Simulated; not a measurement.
# CuS (zincblende structure)

Computed with an electronic-structure code (plane waves, PAW, 500 eV cutoff): r²SCAN, scalar-relativistic, collinear spin, Γ-centred 12×12×12 mesh, 0.05 eV Gaussian smearing. The datasets are the program's generated set soft_2.

```yaml
crystal:
  lattice:
    - [0.00000, 2.58231, 2.58231]
    - [2.58231, 0.00000, 2.58231]
    - [2.58231, 2.58231, 0.00000]
  atoms:
    - { symbol: Cu, position: [0.00000, 0.00000, 0.00000] }
    - { symbol: S, position: [0.25000, 0.25000, 0.25000] }
```

The start was a prototype's sites filled with these elements. The Crystallography Open Database lists the compound in space groups Cmcm, P63/mmc, so this is a trial structure.

Magnetic state: non-magnetic, site spin moments none.

The cell above was scaled in volume, its shape and atoms being fixed by the lattice's symmetry. Energies are counted from the cell above.

```csv
V (Å³/atom),ΔE (meV/atom),P from the stress (GPa)
16.531,8.66,4.19
16.875,2.08,1.98
17.220,0.00,0.00
17.564,1.93,-1.76
17.908,7.47,-3.34
18.425,21.67,-5.40
```

Question: Do the energies and the pressures agree? Compare −ΔE/ΔV between neighbouring points (1 meV/Å³ = 0.1602 GPa) with the mean of their pressures.

Answer: 
```
interval (Å³/atom)  −ΔE/ΔV (GPa)  mean P (GPa)
    16.53 to 16.88           3.1           3.1
    16.88 to 17.22           1.0           1.0
    17.22 to 17.56          -0.9          -0.9
    17.56 to 17.91          -2.6          -2.6
    17.91 to 18.43          -4.4          -4.4
```
They differ by 0.03 GPa at most.

Question: What do the two routes give for V0, B0 and B0′?

Answer: A third-order Birch–Murnaghan fit of the energies: V0 = 17.22 Å³/atom, B0 = 93 GPa, B0′ = 4.6. A polynomial of P in ln V, with B = −dP/d ln V at P = 0: V0 = 17.22 Å³/atom, B0 = 93 GPa, B0′ = 4.6.

B0·V0 = 93.4 GPa × 17.22 Å³ = 10.04 eV/atom sets the scale: near the minimum ΔE ≈ ½ B0 V0 x², with x = V/V0 − 1, and a pressure of 0.9 GPa squeezes the volume by about 1 %. At the ends of the curve: x = −4.0 % predicts 8.0 meV/atom and the run gives 8.7; x = +7.0 % predicts 24.6 meV/atom and the run gives 21.7. The lopsidedness is anharmonic: atoms resist being pushed together more than being pulled apart. The run is a metal.

Cost: 6 of the runs behind this (inputs of 2 atoms) took 18 to 41 s of wall time each (median 19 s), on 2 threads of Arm Neoverse V2. Launch command: `dft run input.yaml --threads 2 --pin off --max-ram 2662MiB --backend cpu --events-out ev --progress --plain --runs-dir out`. The hosts were shared with other jobs. The program was a development build.
